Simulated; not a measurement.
All numbers below come from an electronic-structure code, DFT PBE, scalar-relativistic, plane waves, PAW. Several structures of Cd2HgS3 were relaxed, and the powder pattern of one of them was computed from 10° to 70° in 2θ (λ = 1.5406 Å; lines under 1 % are left out).

Cu Kα1 powder pattern (kinematic, no thermal factors).
```tsv
2θ (°)	relative intensity
17.22	3
24.40	4
25.91	100
25.96	32
30.02	39
35.92	3
42.95	35
43.00	36
43.88	2
46.60	2
50.85	16
50.87	30
50.92	15
53.29	8
53.38	3
62.40	12
68.69	13
68.75	6
68.81	6
```

Question: Which structure gives it?
A.

```cif
data_structure
_symmetry_space_group_name_H-M 'C2'
_symmetry_Int_Tables_number 5
_cell_length_a 7.2464
_cell_length_b 4.1107
_cell_length_c 9.7553
_cell_angle_alpha 90.000
_cell_angle_beta 96.532
_cell_angle_gamma 90.000
_cell_volume 288.70
loop_
_atom_site_label
_atom_site_type_symbol
_atom_site_symmetry_multiplicity
_atom_site_Wyckoff_symbol
_atom_site_fract_x
_atom_site_fract_y
_atom_site_fract_z
_atom_site_occupancy
Cd1 Cd 4 c 0.79663 0.79774 0.16317 1
Hg1 Hg 2 b 0.00000 0.30800 0.50000 1
S1 S 2 a 0.00000 0.51600 0.00000 1
S2 S 4 c 0.74908 0.79026 0.68154 1
```

B.

```cif
data_structure
_symmetry_space_group_name_H-M 'P3m1'
_symmetry_Int_Tables_number 156
_cell_length_a 4.2083
_cell_length_b 4.2083
_cell_length_c 10.2899
_cell_angle_alpha 90.000
_cell_angle_beta 90.000
_cell_angle_gamma 120.000
_cell_volume 157.82
loop_
_atom_site_label
_atom_site_type_symbol
_atom_site_symmetry_multiplicity
_atom_site_Wyckoff_symbol
_atom_site_fract_x
_atom_site_fract_y
_atom_site_fract_z
_atom_site_occupancy
Cd1 Cd 1 a 0.00000 0.00000 0.00162 1
Cd2 Cd 1 c 0.66667 0.33333 0.33306 1
Hg1 Hg 1 b 0.33333 0.66667 0.66590 1
S1 S 1 a 0.00000 0.00000 0.75204 1
S2 S 1 b 0.33333 0.66667 0.41418 1
S3 S 1 c 0.66667 0.33333 0.08320 1
```

C.

```cif
data_structure
_symmetry_space_group_name_H-M 'P6_3mc'
_symmetry_Int_Tables_number 186
_cell_length_a 4.2125
_cell_length_b 4.2125
_cell_length_c 20.5663
_cell_angle_alpha 90.000
_cell_angle_beta 90.000
_cell_angle_gamma 120.000
_cell_volume 316.06
loop_
_atom_site_label
_atom_site_type_symbol
_atom_site_symmetry_multiplicity
_atom_site_Wyckoff_symbol
_atom_site_fract_x
_atom_site_fract_y
_atom_site_fract_z
_atom_site_occupancy
Cd1 Cd 2 b 0.66667 0.33333 0.16700 1
Cd2 Cd 2 b 0.66667 0.33333 0.83256 1
Hg1 Hg 2 b 0.66667 0.33333 0.50059 1
S1 S 2 b 0.66667 0.33333 0.29220 1
S2 S 2 b 0.66667 0.33333 0.62682 1
S3 S 2 b 0.66667 0.33333 0.95783 1
```

Answer: B. Its strongest line, at 2θ = 25.91°, has d = λ/(2 sin θ) = 3.435 Å and is the (1 0 1) reflection of the conventional P3m1 cell with a = 4.208 Å, c = 10.290 Å. The others have their strongest lines at 30.2° (A); 27.7° (C).

The cells needn't be stable.
